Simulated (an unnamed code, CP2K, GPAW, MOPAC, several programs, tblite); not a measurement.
# Many methods on one cell: ZnSiP2 (ordering on zincblende)

ZnSiP2 as one 4-atom ordering (P-4m2) on the zincblende lattice, relaxed with r2SCAN in the unnamed code, was computed with several methods. It is tetragonal, P-4m2 (No. 115); a = 3.722 Å, c = 5.448 Å in the conventional setting, 18.87 Å³ an atom. Around Zn lie 4 P at 2.33 Å; around P lie 2 Si at 2.28 Å and 2 Zn at 2.33 Å; around Si lie 4 P at 2.28 Å. Values at 0 K without nuclear motion; spin polarisation is off, and the phase may be a hypothetical one.

```cif
data_structure
_symmetry_space_group_name_H-M 'P-4m2'
_symmetry_Int_Tables_number 115
_cell_length_a 3.7218
_cell_length_b 3.7218
_cell_length_c 5.4480
_cell_angle_alpha 90.000
_cell_angle_beta 90.000
_cell_angle_gamma 90.000
_cell_volume 75.47
loop_
_atom_site_label
_atom_site_type_symbol
_atom_site_symmetry_multiplicity
_atom_site_Wyckoff_symbol
_atom_site_fract_x
_atom_site_fract_y
_atom_site_fract_z
_atom_site_occupancy
Zn1 Zn 1 a 0.00000 0.00000 0.00000 1
P1 P 2 g 0.00000 0.50000 0.25772 1
Si1 Si 1 c 0.50000 0.50000 0.50000 1
```

Gaps and times are for a single point on this cell; volume and bulk modulus come from each method's own relaxation or energy curve at fixed shape, which is too stiff where a cell has free coordinates or axes. Times are rough, from shared hosts (Arm Neoverse V1), and each method has its own mesh and cell size. A double dagger marks a value from a curve with shape and coordinates held. PM6 (MOPAC) and PM7 (MOPAC): levels, charges or heat of formation failed a check of plausibility, so no values are given. A star marks a curve whose lowest point is an end point. PM6 (MOPAC), PM7 (MOPAC), GFN1-xTB (tblite), GFN2-xTB (tblite) treat a cluster of cells at its zone centre, which samples few k points: where these miss a band edge, the gap comes out too large for that reason alone. Gaps from k meshes are read at a limited set of points (mesh, symmetry points, PBE's band edges), so each method's own least gap may be somewhat smaller. xTB and the PM methods were fitted mostly to molecules, and can miss a solid's gap by electronvolts. Minimal bases can be far off for gaps. GLLB-SC's gap includes the derivative discontinuity. d marks a direct gap, i an indirect one (no mark: not told apart), a dash a value that wasn't computed or didn't pass its checks.

```tsv
method	kind	gap (eV)	own volume (Å³/atom)	bulk modulus (GPa)	atoms computed	processor time
light PBE (260 eV and a coarse mesh)	light plane-wave	0.79 i	–	–	4	1.7 s
GFN1-xTB (tblite)	tight binding	1.72	20.29‡	81‡	72	–
GFN2-xTB (tblite)	tight binding	2.07	20.08‡	63‡	72	–
PBE/SZV (CP2K)	small basis	1.47 i	21.10*‡	80*‡	4	–
PBE	semilocal	0.77 i	19.30	85‡	4	12 s
PBE/single zeta (GPAW)	small basis	0.81 i	–	–	4	–
PBE/DZVP (CP2K)	small basis	0.74 i	19.38‡	87‡	4	–
PM6 (MOPAC)	semi-empirical	–	–	–	72	–
GLLB-SC (GPAW)	model potential	1.58	–	–	4	–
r2SCAN	semilocal	0.99 i	18.87	95‡	4	26 s
PM7 (MOPAC)	semi-empirical	–	–	–	72	–
```

Against r2SCAN (0.99 eV) and with closed or daggered gaps left aside, the nearest gap at the points sampled is that of PBE/single zeta (GPAW) (-0.18 eV) and the farthest that of GFN2-xTB (tblite) (+1.08 eV). r2SCAN is only a yardstick of convenience: semilocal gaps usually lie below measured ones, which GLLB-SC and hybrids aim to mend.

Volumes against r2SCAN's: PBE +2.3 %.
